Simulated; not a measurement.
**Trial structures of Ta₄Al: starts and ends**

Level of theory: DFT PBE, scalar-relativistic, plane waves, PAW. All cells share a 420 eV cutoff and Γ-centred k meshes spaced about 0.3 Å⁻¹ or finer (0.25 for metals, 2π included). No spin polarisation in the final relaxations.

Each guess was relaxed in cell and atoms at zero pressure, within the symmetry of its start. These are static total energies at zero pressure. Coordination counts all near atoms (those within 1.25 times the shortest distance at each site; a plus sign parts nearer from farther groups).

| guess | made from | start group | V start (Å³/atom) | end group | V end (Å³/atom) | coordination at the end | gap on mesh (eV) | E over the lowest end (meV/atom) |
| --- | --- | --- | --- | --- | --- | --- | --- | --- |
| 1 | a cell proposed by chemical analogy | I4/mmm | 15.7 | I4/mmm | 17.7 | Ta 14, Al 10+4 | 0 | 0 |
| 2 | a cell proposed by chemical analogy | R-3m | 15.7 | ? | ? | ? | ? | ? |
| 3 | a cell proposed by chemical analogy | I4/m | 15.7 | I4/m | 18.0 | Ta 12, Al 12 | 0 | 118 |
| 4 | a cell proposed by chemical analogy | Fmmm | 15.7 | Fmmm | 17.8 | Ta 8+6, Al 8+6 | 0 | 35 |
| 5 | a cell proposed by chemical analogy | I4/m | 15.7 | I4/m | 18.0 | Ta 14, Al 8+6 | 0 | 63 |

Guess 2 as it starts:

Space group R-3m:H (No. 166). a = 4.462 Å, b = 4.462 Å, c = 13.660 Å, α = 90.00°, β = 90.00°, γ = 120.00°
```json
{"atom": "Ta", "site": "6c", "symmetry": "3m", "x": "0.3333", "y": "0.6667", "z": "0.0667"}
{"atom": "Ta", "site": "6c", "symmetry": "3m", "x": "0.6667", "y": "0.3333", "z": "0.1333"}
{"atom": "Al", "site": "3a", "symmetry": "-3m", "x": "0.0000", "y": "0.0000", "z": "0.0000"}
```

Task: Predict the end of this guess and its energy over the lowest end.

Result: It ends in Ta and Al ordered on bcc sites, space group R-3m (No. 166), with a = 4.671 Å, c = 14.200 Å, 17.9 Å³/atom and no gap. It lies 96 meV/atom over the lowest end, above guess 5 and below guess 3. Counting all near atoms, this end has Ta 8+6, Al 8+6 and the lowest (guess 1) has Ta 14, Al 10+4.

```cif
data_structure
_symmetry_space_group_name_H-M 'P 1'
_symmetry_Int_Tables_number 1
_cell_length_a 5.4477
_cell_length_b 5.4477
_cell_length_c 5.4477
_cell_angle_alpha 50.772
_cell_angle_beta 50.772
_cell_angle_gamma 50.772
_cell_volume 89.44
loop_
_atom_site_label
_atom_site_type_symbol
_atom_site_fract_x
_atom_site_fract_y
_atom_site_fract_z
_atom_site_occupancy
Ta1 Ta 0.40109 0.40109 0.40109 1
Ta2 Ta 0.59891 0.59891 0.59891 1
Ta3 Ta 0.79757 0.79757 0.79757 1
Ta4 Ta 0.20243 0.20243 0.20243 1
Al1 Al 0.00000 0.00000 0.00000 1
```

Formation energies are uncorrected and refer to the elements' standard structures at the same level.

Task: Is the lowest end bound against the elements?

Result: Yes: its formation energy is −0.11 eV/atom. Whether it is stable depends on the other phases of the system, which aren't compared here.

Spin–orbit coupling, which can matter for Ta, is left out. Cells relaxed within their symmetry can be saddle points. A lower structure may well exist outside this small set. Some candidate types were left out of the draw beforehand, so a known form may be missing.

Timing: 10 of the runs behind this (PBE cell relaxation; inputs of 5 atoms) took 10 s to 4.3 min of wall time each (median 55 s), on one thread of Intel Xeon at 2.7 GHz. Launch command: `dft run input.yaml --threads 1 --pin off --max-ram 2560MiB --backend cpu --events-out ev --progress --plain --runs-dir out`. The hosts were shared, so the times are rough. The program was a development build.
